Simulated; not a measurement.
# Energy ranking of As3Se2 structures

The calculation used DFT PBE, scalar-relativistic, plane waves, PAW. Settings: cutoff 420 eV, Γ-centred meshes spaced at most about 0.3 Å⁻¹, and about 0.25 Å⁻¹ or finer for metals (2π included), Gaussian smearing. No spin polarisation.

Formation energies are uncorrected and refer to the elements' standard structures at the same level.

Temperature and zero-point effects are left out. Only the structures computed here compete, so a lower one can exist. Weakly bound directions are ill-defined at this level, which has no dispersion term (C2/m at 37.0 Å³/atom, P-3m1 at 24.6 Å³/atom, R-3m at 23.0 Å³/atom, C2/m at 23.4 Å³/atom, P321 and others), and this can change margins and order among such cells. Kohn–Sham gaps at this level usually fall short of measured ones. In R-3m at 22.8 Å³/atom, P-3m1 at 24.6 Å³/atom, R-3m at 23.0 Å³/atom, C2/m at 23.4 Å³/atom, P321 and others an odd number of electrons in the primitive cell allows no gap without spin; a larger cell or a magnetic state could open one. The reference forms of As and Se are held partly by dispersion forces, which this level lacks.

Invented guesses were relaxed alike, and ends that match in structure were merged. ΔE counts from the first row. Coordination counts Se atoms around As (those within 1.25 times the shortest such distance or 1.15 times the sum of covalent radii; a plus sign parts nearer from farther groups; the shortest distance is added where it is long for a bond; a slash parts the counts of unlike sites). The ends were matched against large subsets of the Crystallography Open Database and the Materials Project, so a missing match doesn't prove that a structure is unreported.

| # | reached from | type and space group | atoms | Å³/atom | coordination | ΔE (meV/atom) | gap on mesh (eV) | in databases |
| --- | --- | --- | --- | --- | --- | --- | --- | --- |
| 1 | a cell proposed by chemical analogy | C2/m (No. 12) | 10 | 37.0 | As 2/2+1 from 3.7 Å | 0 | 0.64 | no match |
| 2 | a cell proposed by chemical analogy | R-3m (No. 166) | 5 | 22.8 | As 3 from 3.3 Å/6 | 30 | 0.00 | no match |
| 3 | In2Se3 type (C2/m), changed on relaxing | P-3m1 (No. 164) | 5 | 24.6 | As 3+1 from 3.7 Å/6 | 41 | 0.00 | no match |
| 4 | a cell proposed by chemical analogy | R-3m (No. 166) | 5 | 23.0 | As 3/6 from 3.9 Å | 122 | 0.00 | no match |
| 5 | Mg2C3 type (C2/m) | C2/m (No. 12) | 5 | 23.4 | As 2/3 | 261 | 0.00 | no match |
| 6 | Ce2O3 type (P321) | P321 (No. 150) | 5 | 29.7 | As 2 | 372 | 0.00 | no match |
| 7 | Pr2O3 type (P-3m1) | P-3m1 (No. 164) | 5 | 24.4 | As 1+3/6 from 3.1 Å | 423 | 0.00 | no match |
| 8 | anti-corundum type (R-3c) | R-3c (No. 167) | 10 | 23.6 | As 2+2 | 525 | 0.00 | no match |
| 9 | Fe3Ge2 type (P-6m2) | P-6m2 (No. 187) | 5 | 22.3 | As 5/6 from 3.0 Å | 536 | 0.00 | no match |

The lowest: Space group C2/m (No. 12), monoclinic, a = 11.307 Å, b = 3.553 Å, c = 18.564 Å, β = 97.1°. As on its first site is surrounded by 2 Se at 2.44 Å and 1 As at 2.50 Å; As on its second site has 3 As at 2.50 Å; around As on its third site lie 2 Se at 2.45 Å and 1 As at 2.47 Å; Se on its first site has 2 As at 2.44 Å; around Se on its second site lie 2 As at 2.45 Å. Its energy over the elements is −0.047 eV/atom. It lies below the elements, which doesn't yet make it stable against other compounds or structures. An observed structure of this formula, if there is one, may be missing.

```cif
data_structure
_symmetry_space_group_name_H-M 'C2/m'
_symmetry_Int_Tables_number 12
_cell_length_a 11.3072
_cell_length_b 3.5530
_cell_length_c 18.5640
_cell_angle_alpha 90.000
_cell_angle_beta 97.144
_cell_angle_gamma 90.000
_cell_volume 740.01
loop_
_atom_site_label
_atom_site_type_symbol
_atom_site_symmetry_multiplicity
_atom_site_Wyckoff_symbol
_atom_site_fract_x
_atom_site_fract_y
_atom_site_fract_z
_atom_site_occupancy
As1 As 4 i 0.59469 0.00000 0.87903 1
As2 As 4 i 0.78768 0.00000 0.96134 1
As3 As 4 i 0.89990 0.00000 0.46471 1
Se1 Se 4 i 0.64775 0.50000 0.79861 1
Se2 Se 4 i 0.95240 0.50000 0.38358 1
```

The second: Space group R-3m (No. 166), trigonal, a = 3.731 Å, c = 28.426 Å. As on a site of symmetry 3m has 3 As at 2.54 Å; As on a site of symmetry -3m has 6 Se at 2.68 Å; around Se lie 3 As at 2.68 Å. Counting Se atoms around As, the first has As 2/2+1 from 3.7 Å and the second has As 3 from 3.3 Å/6. The first holds As–As chains (shortest 2.47 Å); the second holds As–As nets (shortest 2.54 Å). Cells relaxed within their symmetry can be saddle points.

Space group R-3m:H (No. 166). a = 3.731 Å, b = 3.731 Å, c = 28.426 Å, α = 90.00°, β = 90.00°, γ = 120.00°
```csv
atom,site,symmetry,x,y,z
As,6c,3m,0.3333,0.6667,0.8570
As,3a,-3m,0.0000,0.0000,0.0000
Se,6c,3m,0.6667,0.3333,0.9438
```

Some candidate types were left out of the draw beforehand, so a known form may be missing.
